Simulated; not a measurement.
OsO₂: reading a single point

```yaml
crystal:
  lattice:
    - [4.71041, 0.00000, 0.00000]
    - [0.00000, 4.71041, 0.00000]
    - [0.00000, 0.00000, 3.09639]
  atoms:
    - { symbol: Os, position: [0.00000, 0.00000, 0.00000] }
    - { symbol: Os, position: [0.50000, 0.50000, 0.50000] }
    - { symbol: O, position: [0.30400, 0.30400, 0.00000] }
    - { symbol: O, position: [0.69600, 0.69600, 0.00000] }
    - { symbol: O, position: [0.80400, 0.19600, 0.50000] }
    - { symbol: O, position: [0.19600, 0.80400, 0.50000] }
```

The numbers come from plane-wave PAW DFT: PBE, with U_eff = 2.54 eV on Os d (all-electron-ortho-atomic projectors), spin-orbit coupling, 420 eV, 4×4×6 Γ-centred k points, fermi-dirac occupations (width 0.0414 eV). Nothing was relaxed.

The state carries no moments; the state need not be the lowest.

Q: Which atom feels the largest force, and which way?

A: The largest is on O5 (and as large on other atoms): 0.12 eV/Å, components (-0.09, 0.09, 0.00). It makes 0° with the line to a nearest neighbour, Os2 at 2.03 Å, pointing towards it.

Q: What does the stress say?

A: The pressure is -4.4 GPa (compression positive), so with the atoms held at these fractions the cell would first shrink. The principal stresses -9.4, -9.4, 5.5 GPa differ, so its shape would change too.

Q: What happens at the Fermi level?

A: It is a metal, with about 1.7 states/eV a cell as the mean within 0.25 eV of the Fermi level, mostly Os d (67 %) and O p (31 %).

Q: Give the Bader charges.

A: Bader charges in e: Os +1.95, O -0.98. In the mean Os gives up most and O takes most.

Origin: a known structure type with other elements, at an estimated volume, so it need not be a known compound. Caveats: started without moments under time reversal, so no moment could form; the k mesh is coarse if the cell is a metal.

Run time: the run behind this (6 atoms in its input) needed 55 s on 2 threads (processor not recorded). The program was a development build.
